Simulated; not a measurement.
Free-standing sheet of LuTeCl, relaxed with PBE+D3(BJ):

```xyz
3
Lattice="4.0802 0.0000 0.0000 -2.0401 3.5336 0.0000 0.0000 0.0000 32.0000" Properties=species:S:1:pos:R:3 pbc="T T F"
Lu    0.0000    0.0000   15.9477
Te    0.0000    2.3557   17.6414
Cl    2.0401    1.1779   14.4108
```

All runs: unnamed code, plane waves and PAW. First level: PBE+D3(BJ), scalar-relativistic. Plane waves to 420 eV, a k mesh through Γ of 9×9×1 on the computed 3-atom cell and Gaussian smearing (0.02 eV); no spin polarisation. The sheet is isolated along c (Coulomb cut-off).

For this level, the band gap on the sampled k points is 1.61 eV. The least direct gap is 2.21 eV and the ionisation potential from the Kohn-Sham band edge is 5.70 eV (top face), 4.67 eV (bottom face). The electron affinity from the Kohn-Sham band edge is 4.09 eV (top face), 3.05 eV (bottom face).

(1) What does PBE+D3(BJ) with spin-orbit coupling give at the same atoms (9×9×1 mesh, 420 eV)?

The sheet is a generated trial structure of the 1T type, which may not exist.

Results:

(1) Band gap on the sampled k points 1.41 eV; least direct gap 2.15 eV; ionisation potential from the Kohn-Sham band edge 5.48 eV (top face), 4.47 eV (bottom face); electron affinity from the Kohn-Sham band edge 4.07 eV (top face), 3.06 eV (bottom face).

Spin-orbit coupling narrows the gap by 0.20 eV: against the vacuum the valence top moves by +0.22 eV and the conduction bottom by +0.02 eV.

Wall-clock times with 3 atoms in the input: PBE+D3(BJ) single point, 52 s; PBE+D3(BJ) single point with spin-orbit coupling, 2.6 min. They ran on 2 threads of Arm Neoverse V2. Launch command: `dft run input.yaml --threads 2 --pin off --max-ram 5632MiB --backend cpu --events-out ev --progress --plain --runs-dir out`. Each time covers all that its run computed. The hosts were shared with other jobs. The program was a development build.
